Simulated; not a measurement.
**Two states of FeO**

```
Fe O
1.0
     4.41107    2.20553    2.20553
     2.20553    4.41107    2.20553
     2.20553    2.20553    4.41107
Fe O
2 2
Direct
  0.00000 0.00000 0.00000
  0.50000 0.50000 0.50000
  0.25000 0.25000 0.25000
  0.75000 0.75000 0.75000
```

Level: PBE, with U_eff = 5.77 eV on atom 1 d, U_eff = 5.77 eV on atom 2 d (all-electron-ortho-atomic projectors); 420 eV; 7×7×7 (shifted by 0.5, 0.5, 0.5 steps) mesh; fermi-dirac occupations (width 0.1 eV); the program, fixed geometry.

State A: Fe1 up, Fe2 up (collinear spin). State B: Fe1 up, Fe2 down (collinear spin).

**Question.** Which state is lower, and how do they differ?

**Answer.** State B is lower by 15.0 meV an atom at zero smearing.

| state | free energy (meV/atom) | largest moment in a small sphere (μB) | net moment (μB/cell) | gap on mesh (eV) | pressure (GPa) | largest force (eV/Å) |
| --- | --- | --- | --- | --- | --- | --- |
| A | 15.0 | 3.54 | 8.00 | 1.07 | 2.1 | 0.29 |
| B | 0.0 | 3.50 | 0.00 | 2.16 | 1.0 | 0.26 |

Origin: a known structure type with other elements, at an estimated volume, so it need not be a known compound. Caveats: gaps of Fe, Co and Ni magnets come out low on these datasets; the state breaks the symmetry of the cell; an odd or shifted mesh can miss the band edges, so this level's true gap may be smaller.

Cost: of two timed runs behind this (inputs of 4 atoms), the shorter took 2.4 min of wall time and the longer 2.8 min, on one thread (processor not recorded). The program was a development build.
